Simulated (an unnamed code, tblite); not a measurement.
## A script for ZnS (GFN2-xTB)

These are simulated results from tblite 0.8.0, not measurements. The cell was built from a prototype and was relaxed with r2SCAN in plane waves (unnamed code). It may be hypothetical. It is a single sheet, repeated along a and b, with vacuum along c. All runs are without spin polarisation.

The sheet's in-plane cell has a = 3.851 Å, b = 3.851 Å (γ = 120.0°), and its outermost atoms lie 0.00 Å apart along the normal. Around Zn lie 3 S at 2.22 Å; around S lie 3 Zn at 2.22 Å.

tblite solves periodic systems at the zone centre alone, so the script builds a cluster of 3×3×1 conventional cells (18 atoms), which folds in a coarse mesh of k points.

The script, run.py:

```python
import json
from ase import Atoms
from ase.build import make_supercell
from ase.units import Bohr, GPa, Hartree
from tblite.interface import Calculator

atoms = Atoms(['Zn', 'S'],
              cell=[[3.85069, -0.0, 0.0], [-1.925345, 3.334796, 0.0], [0.0, 0.0, 24.6]],
              scaled_positions=[[0.333333, 0.666667, 0.33332], [0.666667, 0.333333, 0.333347]],
              pbc=True)
cluster = make_supercell(atoms, [[3, 0, 0], [0, 3, 0], [0, 0, 1]])
calc = Calculator('GFN2-xTB', cluster.numbers, cluster.positions / Bohr, lattice=cluster.cell[:] / Bohr, periodic=cluster.pbc)
calc.set('temperature', 0.02 / Hartree)
calc.set('max-iter', 150)
res = calc.singlepoint()
levels = res.get('orbital-energies') * Hartree
nv = round(res.get('orbital-occupations').sum() / 2)
cells = len(cluster) // len(atoms)
out = {'energy_per_cell': res.get('energy') * Hartree / cells, 'homo': levels[nv - 1], 'lumo': levels[nv],
       'stress': (-res.get('virial') * Hartree / cluster.get_volume() / GPa).tolist(), 'charges': res.get('charges')[:len(atoms)].tolist(), 'electrons': 2 * nv / cells}
json.dump(out, open('results.json', 'w'))
for key, value in out.items():
    print(key, value)
```

Command: `python run.py`.

What it printed:

```
------------------------------------------------------------
  cycle        total energy    energy error   density error
------------------------------------------------------------
      1     -30.52092779752  -3.0596876E+01   5.0263346E-01
      2     -34.77981667136  -4.2588889E+00   3.8032020E-01
      3     -34.86285064380  -8.3033972E-02   2.0728291E-01
      4     -34.79954861392   6.3302030E-02   1.1088956E-01
      5     -34.79406354982   5.4850641E-03   1.1483785E-01
      6     -34.85280514495  -5.8741595E-02   6.4475797E-02
      7     -34.87550394243  -2.2698797E-02   1.9465642E-02
      8     -34.87768327431  -2.1793319E-03   1.6775803E-03
      9     -34.87769334864  -1.0074327E-05   5.2163655E-04
     10     -34.87769393097  -5.8233554E-07   4.5460790E-04
     11     -34.87769522654  -1.2955716E-06   5.0037961E-05
     12     -34.87769523780  -1.1258699E-08   8.6708778E-06
------------------------------------------------------------

energy_per_cell -105.45226986178426
homo -11.447548846369017
lumo -9.657193858210642
stress [[0.6555417681284647, 1.4777874152104558e-05, -9.077981225632096e-09], [1.4777874152136086e-05, 0.6555563955817473, 5.042343825876128e-09], [-9.077981225661946e-09, 5.042343825865146e-09, 0.02012348353082616]]
charges [0.3292183079439317, -0.32921791451602456]
electrons 8.0
```

The cycle table is in hartree for the whole cluster, and the lines after it are in eV (the energy for one cell). The printed stress is in GPa and positive in compression, and the pressure is its mean diagonal, here averaged over the vacuum too.

GFN2-xTB gives a gap of 1.79 eV. On the same cell, plane-wave PBE (unnamed code, 12×12×1 k points and the special points) gives a gap of 2.65 eV and r2SCAN a gap of 3.21 eV; on shared hosts these took about 11 and 31 core-seconds on the 2-atom cell. Semilocal gaps usually lie below measured ones. xTB was fitted to molecules, so gaps, charges and pressures of solids can be far off, and the gap also depends on the size of the cluster.

xTB was fitted mostly to molecules, and a small cluster samples few k points, so gaps, pressures and kinks along a curve can be far from a solid's.
